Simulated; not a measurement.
Method: DFT PBE, scalar-relativistic, plane waves, PAW. Settings: cutoff 420 eV, Γ-centred meshes spaced at most about 0.3 Å⁻¹, and about 0.25 Å⁻¹ or finer for metals (2π included), Gaussian smearing. No spin polarisation.

Temperature and zero-point effects are left out.

Task: Order these relaxed structures of Rb₃Sc₂N₃ by energy, lowest first, with the energy over the lowest of them.
A.

```xyz
8
Lattice="7.0883 0.0000 0.0000 -3.5442 6.1387 0.0000 0.0000 0.0000 4.6315" Properties=species:S:1:pos:R:3 pbc="T T T"
Rb    1.9540    0.0000    2.3157
Rb    2.5672    4.4465    2.3157
Rb   -0.9770    1.6922    2.3157
Sc    0.0000    4.0924    0.0000
Sc    3.5442    2.0462    0.0000
N     3.8511    0.0000    0.0000
N     1.6186    2.8035    0.0000
N    -1.9256    3.3352    0.0000
```

B.

```xyz
8
Lattice="4.2752 0.0000 0.0000 -0.0012 4.2750 0.0000 -0.2155 -0.0737 14.6355" Properties=species:S:1:pos:R:3 pbc="T T T"
Rb   -0.0512    2.1179    4.2571
Rb    4.1096    2.0834   10.3784
Rb    2.1376    0.0000    0.0000
Sc   -0.1077   -0.0369    7.3178
Sc    2.0292    2.1006    7.3178
N     2.0313   -0.0364    8.1071
N     2.0272    4.2377    6.5284
N    -0.1084    2.1006    7.3178
```

Result: B (0 meV/atom), A (360 meV/atom). Forms: B P-1; A P-62m. Counting N atoms around Rb and Sc (those within 1.25 times the shortest such distance or 1.15 times the sum of covalent radii, 1.27 where that leaves under three; a plus sign parts nearer from farther groups; the shortest distance is added where it exceeds 1.18 times the sum of covalent radii; a slash parts the counts of unlike sites): B has Rb 2 from 6.5 Å/1+4, Sc 6; A has Rb 2+4, Sc 3. B holds N–N pairs (shortest 1.58 Å); in A the shortest N–N distance is 3.58 Å. Both come from invented guesses.

Cells relaxed within their symmetry can be saddle points. Some structure types and database cells were kept out of the candidates from the start, so a known form may be missing.
